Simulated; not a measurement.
Structures of CsCu3: which is lowest?

Plane-wave DFT with scalar-relativistic PAW potentials, cutoff 420 eV, Γ-centred meshes chosen by cell and gap, Gaussian smearing with energies taken to zero width. Every cell was relaxed (cell and atoms) in a run of its own, within the symmetry of its start. Functional: PBE.

Relaxed structures (starts from databases or built by putting these elements on another compound's sites):
A. Pm-3m, 4 atoms in the computed cell, a = 4.452 Å; sites (symmetry × multiplicity) Cs m-3m × 1, Cu 4/mm.m × 3; start: built
B. Pm-3n, 8 atoms in the computed cell, a = 5.712 Å; sites (symmetry × multiplicity) Cs m-3. × 2, Cu -4m.2 × 6; start: built

Task: Rank them by energy. Could pressure change the order?

Result:
| structure | group | E − E(lowest) (meV/atom) | V (Å³/atom) | gap on mesh (eV) |
| --- | --- | --- | --- | --- |
| B | Pm-3n | 0.0 | 23.30 | 0.00 |
| A | Pm-3m | 44 | 22.06 | 0.00 |

B is lowest, 44 meV/atom under A. A is denser by 1.23 Å³/atom, so pressure favours it: ΔE/ΔV, with ΔE in eV and 1 eV/Å³ = 160.2 GPa, gives about 6 GPa for equal enthalpy if both cells were rigid, a rough figure since the two compress differently. Other structures may lie lower than all of these, and vibrations aren't counted.

Spin-orbit coupling is left out, which matters for the bands of heavy elements.

Of two timed runs behind this (PBE cell relaxation; inputs of 4 to 8 atoms), the shorter needed 23 s of wall time and the longer 26 s, on one thread of AMD EPYC 9R45 (Zen 5) or Arm Neoverse V2. Launch command: `dft run input.yaml --threads 1 --pin off --max-ram 2560MiB --backend cpu --events-out ev --progress --plain --runs-dir out`. The hosts were shared, and the program was a development build.
